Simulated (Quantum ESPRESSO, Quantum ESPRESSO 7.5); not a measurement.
# ordered GaP(1-x)As(x) in the cubic cell, stepped through the share x of As

Wanted: a table for ordered GaP(1-x)As(x) in the cubic cell against the share x of As, and what can be fitted to it.

Calculated with Quantum ESPRESSO 7.5; plane-wave DFT, PBE, GBRV ultrasoft pseudopotentials.

**1. The starting structure**

The structure is cubic, space group F-43m (No. 216). Conventional cell: a = 5.510 Å, b = 5.510 Å, c = 5.510 Å, α = 90.00°, β = 90.00°, γ = 90.00°. Nearest to Ga lie 4 P at 2.39 Å. Nearest to P lie 4 Ga at 2.39 Å. Farther neighbours are not listed.

Set-up: Conventional cubic cells; the three axes and the atoms relax, the angles stay right. pwcond (ikind = 0) gives the complex bands along [001] at three points across. Fixed occupations.

**2. Relaxing cell and ions, 0**

What the set-up leaves free in this member is relaxed.

The input, m0.relax.in:

```
&control
  prefix = 'm0.relax'
  outdir = './out'
  pseudo_dir = './pseudo'
  nstep = 60
  forc_conv_thr = 0.0004
  calculation = 'vc-relax'
/
&system
  ibrav = 0
  nat = 8
  ntyp = 2
  ecutwfc = 50
  ecutrho = 250
  occupations = 'fixed'
/
&electrons
  conv_thr = 1e-10
  mixing_beta = 0.6
  electron_maxstep = 120
/
&ions
/
&cell
  cell_dofree = 'xyz'
  press_conv_thr = 0.3
/
ATOMIC_SPECIES
  Ga  69.7230  ga_pbe_v1.4.uspp.F.UPF
  P   30.9738  p_pbe_v1.5.uspp.F.UPF
CELL_PARAMETERS angstrom
  5.51000000000000 0.00000000000000 0.00000000000000
  0.00000000000000 5.51000000000000 0.00000000000000
  0.00000000000000 0.00000000000000 5.51000000000000
ATOMIC_POSITIONS crystal
  Ga  0.000000000000 0.000000000000 0.000000000000
  Ga  0.500000000000 0.500000000000 0.000000000000
  Ga  0.500000000000 0.000000000000 0.500000000000
  Ga  0.000000000000 0.500000000000 0.500000000000
  P   0.250000000000 0.250000000000 0.250000000000
  P   0.750000000000 0.750000000000 0.250000000000
  P   0.750000000000 0.250000000000 0.750000000000
  P   0.250000000000 0.750000000000 0.750000000000
K_POINTS automatic
  4 4 4 0 0 0
```

Run with:

```console
$ OMP_NUM_THREADS=1 mpirun -n 4 pw.x -nk 4 -in m0.relax.in > m0.relax.out
```

What it wrote:

```text
Program PWSCF v.7.5 starts
[citation notice left out]

     Parallel version (MPI & OpenMP), running on       4 processor cores
     Number of MPI processes:                 4
     Threads/MPI process:                     1

     MPI processes distributed on     1 nodes
[...]
Current dimensions of program PWSCF are:
     Max number of different atomic species (ntypx) = 10
     Max number of k-points (npk) =  40000
     Max angular momentum in pseudopotentials (lmaxx) =  4
     Found identity + ( -0.5000 -0.5000  0.0000) symmetry
     This is a supercell, fractional translations are disabled
     Message from routine setup:
     using ibrav=0 with symmetry is DISCOURAGED, use correct ibrav instead

     K-points division:     npool     =       4
     Subspace diagonalization in iterative solution of the eigenvalue problem:
     a serial algorithm will be used

     G-vector sticks info
     --------------------
     sticks:   dense  smooth     PW     G-vecs:    dense   smooth      PW
     Sum        2161    1741    497                75421    54171    8385

     Using Slab Decomposition

     bravais-lattice index     =            0
     lattice parameter (alat)  =      10.4124  a.u.
     unit-cell volume          =    1128.8894 (a.u.)^3
     number of atoms/cell      =            8
     number of atomic types    =            2
     number of electrons       =        96.00
     number of Kohn-Sham states=           48
     kinetic-energy cutoff     =      50.0000  Ry
     charge density cutoff     =     250.0000  Ry
     scf convergence threshold =      1.0E-10
     mixing beta               =       0.6000
     number of iterations used =            8  plain     mixing
     energy convergence thresh.=      1.0E-04
     force convergence thresh. =      4.0E-04
     press convergence thresh. =      3.0E-01
     Exchange-correlation=  SLA  PW   PBX  PBC
                           (   1   4   3   4   0   0   0)
     nstep                     =           60

     celldm(1)=  10.412391  celldm(2)=   0.000000  celldm(3)=   0.000000
     celldm(4)=   0.000000  celldm(5)=   0.000000  celldm(6)=   0.000000

     crystal axes: (cart. coord. in units of alat)
               a(1) = (   1.000000   0.000000   0.000000 )
               a(2) = (   0.000000   1.000000   0.000000 )
               a(3) = (   0.000000   0.000000   1.000000 )

     reciprocal axes: (cart. coord. in units 2 pi/alat)
               b(1) = (  1.000000  0.000000  0.000000 )
               b(2) = (  0.000000  1.000000  0.000000 )
               b(3) = (  0.000000  0.000000  1.000000 )

     PseudoPot. # 1 for Ga read from file:
     ./pseudo/ga_pbe_v1.4.uspp.F.UPF
     Pseudo is Ultrasoft + core correction, Zval = 19.0
     Generated by new atomic code, or converted to UPF format
     Using radial grid of  871 points,  6 beta functions with:
                l(1) =   0
                l(2) =   0
                l(3) =   1
                l(4) =   1
                l(5) =   2
                l(6) =   2
     Q(r) pseudized with  8 coefficients,  rinner =    1.250   1.250   1.250
                                                       1.250   1.250

     PseudoPot. # 2 for P  read from file:
     ./pseudo/p_pbe_v1.5.uspp.F.UPF
     Pseudo is Ultrasoft + core correction, Zval =  5.0
     Generated by new atomic code, or converted to UPF format
     Using radial grid of  903 points,  6 beta functions with:
                l(1) =   0
                l(2) =   0
                l(3) =   1
                l(4) =   1
                l(5) =   2
                l(6) =   2
     Q(r) pseudized with  8 coefficients,  rinner =    1.300   1.300   1.300
                                                       1.300   1.300

     atomic species   valence    mass     pseudopotential
     Ga               19.00    69.72300     Ga( 1.00)
     P                 5.00    30.97380     P ( 1.00)

     24 Sym. Ops. (no inversion) found

   Cartesian axes

     site n.     atom                  positions (alat units)
         1        Ga     tau(   1) = (   0.0000000   0.0000000   0.0000000  )
         2        Ga     tau(   2) = (   0.5000000   0.5000000   0.0000000  )
         3        Ga     tau(   3) = (   0.5000000   0.0000000   0.5000000  )
         4        Ga     tau(   4) = (   0.0000000   0.5000000   0.5000000  )
         5        P      tau(   5) = (   0.2500000   0.2500000   0.2500000  )
         6        P      tau(   6) = (   0.7500000   0.7500000   0.2500000  )
         7        P      tau(   7) = (   0.7500000   0.2500000   0.7500000  )
         8        P      tau(   8) = (   0.2500000   0.7500000   0.7500000  )

     number of k points=    10
                       cart. coord. in units 2pi/alat
        k(    1) = (   0.0000000   0.0000000   0.0000000), wk =   0.0312500
        k(    2) = (   0.0000000   0.0000000   0.2500000), wk =   0.1875000
        k(    3) = (   0.0000000   0.0000000  -0.5000000), wk =   0.0937500
        k(    4) = (   0.0000000   0.2500000   0.2500000), wk =   0.3750000
        k(    5) = (   0.0000000   0.2500000  -0.5000000), wk =   0.3750000
        k(    6) = (   0.0000000  -0.5000000  -0.5000000), wk =   0.0937500
        k(    7) = (   0.2500000   0.2500000   0.2500000), wk =   0.2500000
        k(    8) = (   0.2500000   0.2500000  -0.5000000), wk =   0.3750000
        k(    9) = (   0.2500000  -0.5000000  -0.5000000), wk =   0.1875000
        k(   10) = (  -0.5000000  -0.5000000  -0.5000000), wk =   0.0312500

     Dense  grid:    75421 G-vectors     FFT dimensions: (  54,  54,  54)

     Smooth grid:    54171 G-vectors     FFT dimensions: (  48,  48,  48)

     Estimated max dynamical RAM per process >     142.21 MB

     Estimated total dynamical RAM >     513.59 MB

     Initial potential from superposition of free atoms

     starting charge      91.9994, renormalised to      96.0000
     Starting wfcs are   64 randomized atomic wfcs

     total cpu time spent up to now is        1.8 secs

     per-process dynamical memory:    77.2 Mb

     Self-consistent Calculation

     iteration #  1     ecut=    50.00 Ry     beta= 0.60
     Davidson diagonalization with overlap
     ethr =  1.00E-02,  avg # of iterations =  3.5

     total cpu time spent up to now is        4.1 secs

     total energy              =   -1708.26834177 Ry
     estimated scf accuracy    <      26.38268197 Ry

     iteration #  2     ecut=    50.00 Ry     beta= 0.60
[...]
total energy              =   -1722.10186721 Ry
     estimated scf accuracy    <      15.92971008 Ry

[...]
1.300   1.300

     atomic species   valence    mass     pseudopotential
     Ga               19.00    69.72300     Ga( 1.00)
     P                 5.00    30.97380     P ( 1.00)

     24 Sym. Ops. (no inversion) found

   Cartesian axes

     site n.     atom                  positions (alat units)
         1        Ga     tau(   1) = (   0.0000000   0.0000000   0.0000000  )
         2        Ga     tau(   2) = (   0.4993601   0.4993601   0.0000000  )
         3        Ga     tau(   3) = (   0.4993601   0.0000000   0.4993601  )
         4        Ga     tau(   4) = (   0.0000000   0.4993601   0.4993601  )
         5        P      tau(   5) = (   0.2496801   0.2496801   0.2496801  )
         6        P      tau(   6) = (   0.7490402   0.7490402   0.2496801  )
         7        P      tau(   7) = (   0.7490402   0.2496801   0.7490402  )
         8        P      tau(   8) = (   0.2496801   0.7490402   0.7490402  )

     number of k points=    10
                       cart. coord. in units 2pi/alat
        k(    1) = (   0.0000000   0.0000000   0.0000000), wk =   0.0312500
        k(    2) = (   0.0000000   0.0000000   0.2503203), wk =   0.1875000
        k(    3) = (   0.0000000   0.0000000  -0.5006407), wk =   0.0937500
        k(    4) = (   0.0000000   0.2503203   0.2503203), wk =   0.3750000
        k(    5) = (   0.0000000   0.2503203  -0.5006407), wk =   0.3750000
        k(    6) = (   0.0000000  -0.5006407  -0.5006407), wk =   0.0937500
        k(    7) = (   0.2503203   0.2503203   0.2503203), wk =   0.2500000
        k(    8) = (   0.2503203   0.2503203  -0.5006407), wk =   0.3750000
        k(    9) = (   0.2503203  -0.5006407  -0.5006407), wk =   0.1875000
        k(   10) = (  -0.5006407  -0.5006407  -0.5006407), wk =   0.0312500

     Dense  grid:    74893 G-vectors     FFT dimensions: (  54,  54,  54)

     Smooth grid:    53715 G-vectors     FFT dimensions: (  48,  48,  48)

     Estimated max dynamical RAM per process >     142.58 MB

     Estimated total dynamical RAM >     515.47 MB

     Initial potential from superposition of free atoms

     starting charge      91.9994, renormalised to      96.0000
     Starting wfcs are   64 randomized atomic wfcs

     total cpu time spent up to now is       89.1 secs

     per-process dynamical memory:    86.1 Mb

     Self-consistent Calculation

     iteration #  1     ecut=    50.00 Ry     beta= 0.60
     Davidson diagonalization with overlap
     ethr =  1.00E-06,  avg # of iterations = 13.1

     total cpu time spent up to now is       97.0 secs

     total energy              =   -1705.17688163 Ry
     estimated scf accuracy    <      30.40009432 Ry

[...]
iteration # 16     ecut=    50.00 Ry     beta= 0.60
[...]
End of self-consistent calculation

          k = 0.0000 0.0000 0.0000 (  6667 PWs)   bands (ev):

   -86.6498 -86.6498 -86.6498 -86.6497 -86.6497 -86.6497 -86.6497 -86.6497
   -86.6497 -86.6497 -86.6497 -86.6497  -7.1959  -7.1959  -7.1959  -7.0863
    -7.0863  -7.0863  -7.0265  -7.0265  -7.0265  -7.0261  -7.0261  -7.0261
    -7.0261  -7.0261  -7.0261  -6.9943  -6.9943  -6.9744  -6.9744  -6.9744
    -4.9344  -2.0926  -2.0926  -2.0926   0.7266   0.7266   0.7266   4.7659
     4.7659   4.7659   4.7659   4.7659   4.7659   7.3485   7.3485   7.3485

          k = 0.0000 0.0000 0.2503 (  6719 PWs)   bands (ev):

   -86.6499 -86.6499 -86.6498 -86.6498 -86.6498 -86.6498 -86.6498 -86.6498
   -86.6498 -86.6498 -86.6497 -86.6497  -7.1876  -7.1876  -7.1829  -7.1068
    -7.0778  -7.0778  -7.0377  -7.0377  -7.0353  -7.0353  -7.0301  -7.0301
    -7.0211  -7.0168  -7.0168  -6.9980  -6.9914  -6.9791  -6.9791  -6.9773
    -4.6739  -2.8511  -2.0520  -2.0520   0.8175   0.8175   1.7733   4.3050
     4.3050   4.3812   4.3812   5.0187   5.0187   5.7751   6.7316   6.7316

          k = 0.0000 0.0000-0.5006 (  6696 PWs)   bands (ev):

   -86.6499 -86.6499 -86.6499 -86.6499 -86.6498 -86.6498 -86.6497 -86.6497
   -86.6497 -86.6497 -86.6497 -86.6497  -7.1778  -7.1778  -7.1484  -7.1484
    -7.0569  -7.0569  -7.0569  -7.0569  -7.0507  -7.0507  -7.0310  -7.0310
    -7.0088  -7.0088  -7.0080  -7.0080  -6.9862  -6.9862  -6.9843  -6.9843
    -3.9319  -3.9319  -2.0102  -2.0102   0.9213   0.9213   3.6927   3.6927
     3.9105   3.9105   4.0679   4.0679   5.7347   5.7347   5.7347   5.7347

          k = 0.0000 0.2503 0.2503 (  6715 PWs)   bands (ev):

   -86.6499 -86.6499 -86.6499 -86.6499 -86.6498 -86.6498 -86.6498 -86.6498
   -86.6498 -86.6497 -86.6497 -86.6497  -7.1809  -7.1767  -7.1767  -7.1166
    -7.0770  -7.0731  -7.0455  -7.0455  -7.0438  -7.0375  -7.0375  -7.0344
    -7.0137  -7.0137  -7.0115  -6.9969  -6.9917  -6.9830  -6.9806  -6.9806
    -4.4232  -2.7111  -2.7111  -2.1300   0.9266   1.6136   1.6136   3.5653
     4.4031   4.4031   4.5952   4.9583   4.9583   5.1801   6.0610   7.0888

          k = 0.0000 0.2503-0.5006 (  6726 PWs)   bands (ev):

   -86.6499 -86.6499 -86.6498 -86.6498 -86.6498 -86.6498 -86.6498 -86.6498
   -86.6498 -86.6498 -86.6498 -86.6498  -7.1714  -7.1714  -7.1482  -7.1482
    -7.0616  -7.0616  -7.0580  -7.0580  -7.0544  -7.0544  -7.0387  -7.0387
    -7.0040  -7.0040  -7.0036  -7.0036  -6.9881  -6.9881  -6.9859  -6.9859
    -3.7147  -3.7147  -2.3911  -2.3911   1.2366   1.2366   3.0492   3.0492
     3.6285   3.6285   5.0474   5.0474   5.1239   5.1239   6.1285   6.1285

          k = 0.0000-0.5006-0.5006 (  6728 PWs)   bands (ev):

   -86.6498 -86.6498 -86.6498 -86.6498 -86.6498 -86.6498 -86.6498 -86.6498
   -86.6498 -86.6498 -86.6498 -86.6498  -7.1567  -7.1567  -7.1567  -7.1567
    -7.0594  -7.0594  -7.0594  -7.0594  -7.0553  -7.0553  -7.0553  -7.0553
    -6.9954  -6.9954  -6.9954  -6.9954  -6.9925  -6.9925  -6.9925  -6.9925
    -3.1257  -3.1257  -3.1257  -3.1257   2.0256   2.0256   2.0256   2.0256
     4.0826   4.0826   4.0826   4.0826   6.1936   6.1936   6.1936   6.1936

[...]
highest occupied level (ev):     7.3485

!    total energy              =   -1723.69521235 Ry
     estimated scf accuracy    <          5.6E-13 Ry

     The total energy is the sum of the following terms:
     one-electron contribution =   -1597.93650082 Ry
     hartree contribution      =     831.49072747 Ry
     xc contribution           =    -217.90432163 Ry
     ewald contribution        =    -739.34511737 Ry

     convergence has been achieved in  16 iterations

     Forces acting on atoms (cartesian axes, Ry/au):

     atom    1 type  1   force =     0.00000000    0.00000000    0.00000000
     atom    2 type  1   force =     0.00000000    0.00000000    0.00000000
     atom    3 type  1   force =     0.00000000    0.00000000    0.00000000
     atom    4 type  1   force =     0.00000000    0.00000000    0.00000000
     atom    5 type  2   force =     0.00000000    0.00000000    0.00000000
     atom    6 type  2   force =    -0.00000000   -0.00000000    0.00000000
     atom    7 type  2   force =    -0.00000000    0.00000000   -0.00000000
     atom    8 type  2   force =     0.00000000   -0.00000000   -0.00000000

     Total force =     0.000000     Total SCF correction =     0.000000
     SCF correction compared to forces is large: reduce conv_thr to get better values

     Computing stress (Cartesian axis) and pressure

          total   stress  (Ry/bohr**3)                   (kbar)     P=       -0.17
  -0.00000114   0.00000000   0.00000000           -0.17        0.00        0.00
   0.00000000  -0.00000114   0.00000000            0.00       -0.17        0.00
   0.00000000   0.00000000  -0.00000114            0.00        0.00       -0.17

[...]
=------------------------------------------------------------------------------=
   JOB DONE.
=------------------------------------------------------------------------------=
```

Run time: 2.4 min. Hardware: 4 MPI ranks of Arm Neoverse V1, shared host; peak memory 0.69 GiB.

Relaxation path:

```
step  energy less that of the first step (eV)  largest force (eV/Å)  volume (Å³)
   1                                   0.0000                0.0000       167.28
   2                                  -0.0004                0.0000       167.02
   3                                  -0.0006                0.0000       166.64
   4                                   0.0001                0.0000       166.64
```

```
conventional cell, symmetrised  before  after  change
                         a (Å)   5.510  5.503  -0.1 %
                         b (Å)   5.510  5.503  -0.1 %
                         c (Å)   5.510  5.503  -0.1 %
              volume (Å³/atom)   20.91  20.83  -0.4 %
```

The relaxed structure:

```cif
data_structure
_symmetry_space_group_name_H-M 'P 1'
_symmetry_Int_Tables_number 1
_cell_length_a 5.5029
_cell_length_b 5.5029
_cell_length_c 5.5029
_cell_angle_alpha 90.000
_cell_angle_beta 90.000
_cell_angle_gamma 90.000
_cell_volume 166.64
loop_
_atom_site_label
_atom_site_type_symbol
_atom_site_fract_x
_atom_site_fract_y
_atom_site_fract_z
_atom_site_occupancy
Ga1 Ga 0.00000 0.00000 0.00000 1
Ga2 Ga 0.50000 0.50000 0.00000 1
Ga3 Ga 0.50000 0.00000 0.50000 1
Ga4 Ga 0.00000 0.50000 0.50000 1
P5 P 0.25000 0.25000 0.25000 1
P6 P 0.75000 0.75000 0.25000 1
P7 P 0.75000 0.25000 0.75000 1
P8 P 0.25000 0.75000 0.75000 1
```

 The last row is no step: it is a fresh SCF in the final cell with a new plane-wave basis, +1 meV from the row before.

This step gave:

* free energy: -23452.0681 eV
* valence top, on the run's zero: 7.348 eV

[end of part 1 of 5]

[Logs are printed without paths, hosts, clocks, repeated set-up lines and the standing remarks that a program may print on its own settings, such as how far it seeks lower states.]

[Hosts, paths, dates, database ids (printed as entryN), source tags and the programs' standing remarks are cut or masked in the printed files.]

[Maps of the electrostatic potential energy from the unnamed code leave out the sawtooth potential of an applied field or a dipole correction, so their vacuum need not be flat; planar profiles and work functions include it.]
